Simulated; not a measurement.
Input

```yaml
crystal:
  lattice:
    - [2.9619194207, 0.0, 0.0]
    - [0.0, 2.9619194207, 0.0]
    - [0.0, 0.0, 2.9619194207]
  atoms:
    - { symbol: Sc, position: [0.0, 0.0, 0.0] }
hamiltonian:
  xc: r2scan
  pseudopotentials:
    kind: paw_fr
    paw:
      Sc: "pseudopotentials/Sc.paw"
basis:
  ecutwfc: 500
  fft_grid_basis: typed
kpoints:
  mp_grid: { grid: [11, 11, 11], shift: [0, 0, 0] }
magnetization:
  noncollinear: true
  spin_orbit: true
scf:
  occupations: { method: fermi_dirac, width: 0.1 }
```

Output

```
Engine: dft, x86_64-unknown-linux-gnu
Pseudopotentials: kind: paw_fr
Pseudopotential: Sc, paw_fr, valence charge 11, recommended cutoff 500 eV (meta_gga) 
Functional definition: r2SCAN
  parameter k0 = 0.174
  parameter k1 = 0.065
  parameter a1 = 4.9479
  exchange = r2scan_x(k0 = k0, k1 = k1, a1 = a1)
  correlation = r2scan_c
non-collinear run that drives no moment, with spin-orbit: no starting moment large enough to seed its density (crystal.atoms[].spin), no starting occupations that ask for one, no magnetisation constraint and no magnetic field, so the semilocal B_xc is pinned to zero
Crystal: 1 atoms, lattice volume = 25.985 Å³
Basis set: ecut = 500 eV, 691 PW (Γ), exchange–correlation on 96×96×96 points (64 copies of the dense FFT grid, shifted against one another)
Bands: 20, of which v1, the nominal top of the filled ones, is band 11 counted from 1 (10 counted from 0)
Symmetry: 48 space group operations + 48 with time reversal
Magnetic group: BNS 221.93 (UNI 1595), of the structure as read, at distance tolerance 3.0e-5 Å
k-points: 56 of 1331
Projection manifold: j_resolved (fully-relativistic pseudo-atomic orbitals)
Non-local potential: Sc, projectors of the file, l = 0: 3, l = 1: 4, l = 2: 6, l = 3: 2
PAW form: soft (Blöchl's): semilocal exchange-correlation on the pseudo side does not see the compensation charge
PAW frozen core: Sc, regenerated for the run's functional (the file was generated under x = pbe(κ = 0.804, μ = 0.2195149727645171), c = pbe(β = 0.06672455060314922))
PAW one-centre angular grid: Sc, 590 points (default); XC on 303 of its mesh's 2593 points in the sphere
Initial density: superposition of atomic densities (chi_scale 0.1, normalization cell)
Initial wavefunctions: pseudopotential atomic-orbital guess
Functional: x = r2scan, c = r2scan; τ floored in thin density (d = 2e-4 eV/Å³)
iter 1 solved again at ethr=1.44e-3 eV; its pass at ethr=3.10e-3 eV (dr2=1.59e-1 eV) is discarded
SCF iter   1: F=—  HF=-2139.093295 eV  |F-HF|=—  |Δ(HF+E_count)|=         —  Δρ=2.08e-2  dr2=1.65e-1  dr2_τ=7.98e-4  dr2_m=0.00e0 (ungated)  ethr=1.44e-3  |M|=0.00e0 ∫|m|=0.00e0 μB  |m|>n=0.0e0 m-floor=0.0e0 τ_xc=0.0e0  β_m=0.30  ⟨swp⟩=1.0  Hψ=4076  notcnv=0
SCF iter   2: F=—  HF=-2139.126688 eV  |F-HF|=—  |Δ(HF+E_count)|=   3.34e-2  Δρ=1.43e-2  dr2=8.68e-2  dr2_τ=1.14e-4  dr2_m=0.00e0 (ungated)  ethr=1.44e-3  |M|=0.00e0 ∫|m|=0.00e0 μB  |m|>n=0.0e0 m-floor=0.0e0 τ_xc=0.0e0  β_m=0.62  ⟨swp⟩=2.3  Hψ=830  notcnv=0
SCF iter   3: F=—  HF=-2139.109816 eV  |F-HF|=—  |Δ(HF+E_count)|=   1.69e-2  Δρ=2.03e-3  dr2=6.70e-4  dr2_τ=5.70e-5  dr2_m=0.00e0 (ungated)  ethr=7.89e-4  |M|=0.00e0 ∫|m|=0.00e0 μB  |m|>n=0.0e0 m-floor=0.0e0 τ_xc=0.0e0  β_m=0.68  ⟨swp⟩=2.7  Hψ=1021  notcnv=0
SCF iter   4: F=—  HF=-2139.110674 eV  |F-HF|=—  |Δ(HF+E_count)|=   8.58e-4  Δρ=5.48e-4  dr2=5.44e-5  dr2_τ=4.08e-7  dr2_m=0.00e0 (ungated)  ethr=6.09e-6  |M|=0.00e0 ∫|m|=0.00e0 μB  |m|>n=0.0e0 m-floor=0.0e0 τ_xc=0.0e0  β_m=0.78  ⟨swp⟩=2.7  Hψ=1111  notcnv=0  defer=10
SCF iter   5: F=—  HF=-2139.110754 eV  |F-HF|=—  |Δ(HF+E_count)|=   7.99e-5  Δρ=9.08e-5  dr2=1.06e-6  dr2_τ=1.91e-8  dr2_m=0.00e0 (ungated)  ethr=4.95e-7  |M|=0.00e0 ∫|m|=0.00e0 μB  |m|>n=0.0e0 m-floor=0.0e0 τ_xc=0.0e0  β_m=0.89  ⟨swp⟩=3.0  Hψ=970  notcnv=0  defer=10
SCF iter   6: F=—  HF=-2139.110755 eV  |F-HF|=—  |Δ(HF+E_count)|=   1.13e-6  Δρ=2.19e-5  dr2=1.73e-7  dr2_τ=2.65e-9  dr2_m=0.00e0 (ungated)  ethr=9.09e-10  |M|=0.00e0 ∫|m|=0.00e0 μB  |m|>n=0.0e0 m-floor=0.0e0 τ_xc=0.0e0  β_m=0.83  ⟨swp⟩=3.0  Hψ=1284  notcnv=0
SCF iter   7: F=-2139.110755 eV  HF=-2139.110755 eV  |F-HF|=2.89e-9  |Δ(HF+E_count)|=   1.23e-8  Δρ=5.20e-6  dr2=8.45e-9  dr2_τ=2.31e-11  dr2_m=0.00e0 (ungated)  ethr=9.09e-10  |M|=0.00e0 ∫|m|=0.00e0 μB  |m|>n=0.0e0 m-floor=0.0e0 τ_xc=0.0e0  ⟨swp⟩=2.0  Hψ=1111  notcnv=0
SCF 1 converged in 7 iterations: F = -2139.110755 eV  dr2 = 8.45e-9
SCF converged after 7 iterations
Magnetization: |M| = 0.0000 μB,  M = (+0.0000, +0.0000, +0.0000) μB
Absolute magnetization: 0.0000 μB (∫|m|)
  site 0: m = (+0.0000, +0.0000, +0.0000) μB, |m| = 0.0000 μB  (R = 1.22 Å)
Free energy (F): -2139.110755 eV
Harris-Foulkes:  -2139.110755 eV  (|F-HF|=2.89e-9)
Internal energy: -2139.026637 eV  (E = F + TS)
E sigma→0 (E₀):  -2139.068696 eV
Entropy (-TS):   -0.084118 eV (-84.118 meV/atom)
Fermi energy:    8.935481 eV
--- Per-component energies (eV) ---
  E_band       = -187.187811
  E_kinetic    = 260.650312
  E_local      = -892.887683  (includes V_loc(G=0)·N_el)
  E_nonlocal   = 83.988180
  E_hartree    = 307.600545
  E_xc         = -99.528336
  E_vxc        = -140.792587  (∫ρ·V_xc dr)
  E_paw        = -964.087440  (= ΣΔE_a)
  E_vpaw       = -122.724187  (= ΣTr[D̂ρ^β])
  E_aug_tail   = 0.000005  (compensation charges beyond the density's cutoff)
  E_vtau       = 9.373989  (kinetic-family band-sum trace: ∫τ·v_τ [+ j·A + Jᵃ·Aᵃ] dr)
  E_ewald      = -834.523955
  E_core_change = -0.238265  (= ΣΔE_core)
  E_smearing   = -0.084118  (= −TS)
  E_closure    = -0.000000  (closes the sum)
  Σ components = -2139.110755   (vs F -2139.110755, Δ=0.00e0)
```

Launched by

```sh
dft run input.yaml --threads 1 --pin off --max-ram 3584MiB --backend cpu --events-out ev --progress --plain --runs-dir out
```

On 1 thread of Intel(R) Xeon(R) Platinum 8259CL CPU @ 2.50GHz (Skylake/Cascade Lake) (shared host) this took about 16 s of wall time and 16 s of CPU time.
